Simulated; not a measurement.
## Piezoelectric tensor of ZnCd3S4

Computed with DFT PBE, scalar-relativistic, plane waves, PAW. Plane waves to 420 eV; Γ-centred k mesh 8×4×4; fixed occupations. No spin polarisation.

Equilibrium structure at this level:
```xyz
8
Lattice="4.0940 0.0000 0.0000 0.0000 4.1073 5.8211 0.0000 -4.1073 5.8211" Properties=species:S:1:pos:R:3 pbc="T T T"
Zn    0.0000    0.0000    5.8237
Cd    0.0000    0.0000    0.0167
Cd    2.0470    2.0323    2.9109
Cd    2.0470   -2.0323    2.9109
S     2.0470    0.0000    4.5056
S     0.0000    1.9496    7.1987
S     0.0000   -1.9496    7.1987
S     2.0470    0.0000   10.1822
```

The cell was found from a structure generator's guess, not taken from experiment.

Q: Give the relaxed-ion proper piezoelectric stress tensor e_iJ (C/m², Voigt columns xx yy zz yz xz xy).

A:
```
x    0.000  0.000  0.000  0.000 -0.129  0.000
y    0.000  0.000  0.000  0.149  0.000  0.000
z   -0.125  0.145 -0.013  0.000  0.000  0.000
```
Signs follow the orientation of the cell as given.

Q: With the elastic constants (GPa, Voigt order)
C11 = 86.3, C12 = 30.9, C13 = 47.8, C22 = 90.8, C23 = 49.3, C33 = 72.4, C44 = 29.1, C55 = 28.5, C66 = 11.6 GPa; the others vanish.
find the strain coefficients d = e·C⁻¹ (pC/N).

A:
```
x    0.0  0.0  0.0  0.0 -4.5  0.0
y    0.0  0.0  0.0  5.1  0.0  0.0
z   -2.0  2.6 -0.6  0.0  0.0  0.0
```

Time and hardware: the PBE elastic-constant run behind this (8 atoms in its input) took 19 min on 4 threads of Arm Neoverse V1, with a peak memory of 1 GiB. Launch command: `dft run input.yaml --threads 4 --pin off --max-ram 8192MiB --backend cpu --events-out ev --progress --plain --runs-dir out`. The host was shared, and the program was a development build.
